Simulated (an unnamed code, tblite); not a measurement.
# SiGe with GFN1-xTB from a Python script

These are simulated results from tblite 0.8.0, not measurements. The cell was built from a prototype and was relaxed with r2SCAN in plane waves (unnamed code). Not every such cell is a known phase. All runs are without spin polarisation.

It is trigonal, R-3m (No. 166); conventional cell a = 3.925 Å, c = 19.232 Å, 21.39 Å³ an atom. Si is surrounded by 3 Si at 2.39 Å and 1 Ge at 2.40 Å; Ge is surrounded by 1 Si at 2.40 Å and 3 Ge at 2.42 Å.

tblite solves periodic systems at the zone centre alone, so the script builds a cluster of 3×3×1 conventional cells (108 atoms), which folds in a coarse mesh of k points.

Input script:

```python
import json
from ase import Atoms
from ase.build import make_supercell
from ase.units import Bohr, GPa, Hartree
from tblite.interface import Calculator

atoms = Atoms(['Si', 'Ge', 'Si', 'Ge'],
              cell=[[1.962718, 1.133176, 6.410598], [-1.962718, 1.133176, 6.410598], [0.0, -2.266352, 6.410598]],
              scaled_positions=[[0.186119, 0.186119, 0.186119], [0.688977, 0.688977, 0.688977], [0.813881, 0.813881, 0.813881], [0.311023, 0.311023, 0.311023]],
              pbc=True)
cluster = make_supercell(atoms, [[3, -3, 0], [0, 3, -3], [1, 1, 1]])
calc = Calculator('GFN1-xTB', cluster.numbers, cluster.positions / Bohr, lattice=cluster.cell[:] / Bohr, periodic=cluster.pbc)
calc.set('temperature', 0.02 / Hartree)
calc.set('max-iter', 150)
res = calc.singlepoint()
levels = res.get('orbital-energies') * Hartree
nv = round(res.get('orbital-occupations').sum() / 2)
cells = len(cluster) // len(atoms)
out = {'energy_per_cell': res.get('energy') * Hartree / cells, 'homo': levels[nv - 1], 'lumo': levels[nv],
       'stress': (-res.get('virial') * Hartree / cluster.get_volume() / GPa).tolist(), 'charges': res.get('charges')[:len(atoms)].tolist(), 'electrons': 2 * nv / cells}
json.dump(out, open('results.json', 'w'))
for key, value in out.items():
    print(key, value)
```

Command: `python run.py`.

The log:

```
------------------------------------------------------------
  cycle        total energy    energy error   density error
------------------------------------------------------------
      1     -175.0668639434  -1.7553881E+02   4.7641354E-01
      2     -74.27652202982   1.0079034E+02   1.0761153E+00
      3     -190.1955709040  -1.1591905E+02   2.1164070E-01
      4     -189.6510652708   5.4450563E-01   1.1738818E-01
      5     -190.4121019381  -7.6103667E-01   3.2649138E-02
      6     -190.4087614351   3.3405030E-03   1.3607544E-02
      7     -190.4232487778  -1.4487343E-02   1.2133014E-02
      8     -190.4254191814  -2.1704036E-03   1.0138561E-02
      9     -190.4306733136  -5.2541322E-03   5.5831508E-03
     10     -190.4323096945  -1.6363809E-03   1.7659580E-03
     11     -190.4324807310  -1.7103648E-04   7.8548251E-04
     12     -190.4325036056  -2.2874642E-05   5.1690504E-04
     13     -190.4325169398  -1.3334218E-05   2.6126971E-04
     14     -190.4325225951  -5.6552486E-06   9.6260720E-05
     15     -190.4325230771  -4.8201724E-07   5.8171731E-05
     16     -190.4325234515  -3.7440597E-07   7.6067491E-06
------------------------------------------------------------

energy_per_cell -191.92344100865358
homo -6.38280065142763
lumo -6.253032894977427
stress [[10.059844403756236, -9.703427416868054e-05, -2.75063895978213e-07], [-9.703427416889198e-05, 10.05969961706886, -5.914610274343792e-06], [-2.7506389614568154e-07, -5.914610274197875e-06, 6.306992811575907]]
charges [0.04065261595081349, -0.040698417546923604, 0.040652615705135786, -0.04069841723545253]
electrons 16.0
```

The cycle table is in hartree for the whole cluster, and the lines after it are in eV (the energy for one cell). The printed stress is in GPa and positive in compression, and the pressure is its mean diagonal.

GFN1-xTB gives a gap of 0.13 eV. On the same cell, plane-wave PBE (unnamed code, 8×8×8 k points and the special points) gives a gap of 0.43 eV and r2SCAN a gap of 0.64 eV; on shared hosts these took about 8.5 and 21 core-seconds on the 4-atom cell. Semilocal gaps usually lie below measured ones. xTB was fitted to molecules, so gaps, charges and pressures of solids can be far off, and the gap also depends on the size of the cluster.

The same script was run on cells scaled at fixed shape and fractional coordinates:

```json
{"volume (Å³/atom)": "18.82", "energy (meV/atom)": "287.5", "pressure (GPa, positive in compression)": "29.44", "gap (eV)": "0.12"}
{"volume (Å³/atom)": "20.10", "energy (meV/atom)": "102.9", "pressure (GPa, positive in compression)": "17.37", "gap (eV)": "0.21"}
{"volume (Å³/atom)": "21.39", "energy (meV/atom)": "0.0", "pressure (GPa, positive in compression)": "8.81", "gap (eV)": "0.13"}
{"volume (Å³/atom)": "22.67", "energy (meV/atom)": "-45.3", "pressure (GPa, positive in compression)": "2.88", "gap (eV)": "0.04"}
{"volume (Å³/atom)": "23.95", "energy (meV/atom)": "-51.5", "pressure (GPa, positive in compression)": "-1.06", "gap (eV)": "0.00"}
```

A Birch-Murnaghan fit puts the minimum at 23.53 Å³/atom, 10.0 % above the given cell, with a bulk modulus of 70.5 GPa at fixed shape.

xTB was fitted mostly to molecules, and a small cluster samples few k points, so gaps, pressures and kinks along a curve can be far from a solid's.

Spin-orbit coupling is left out.
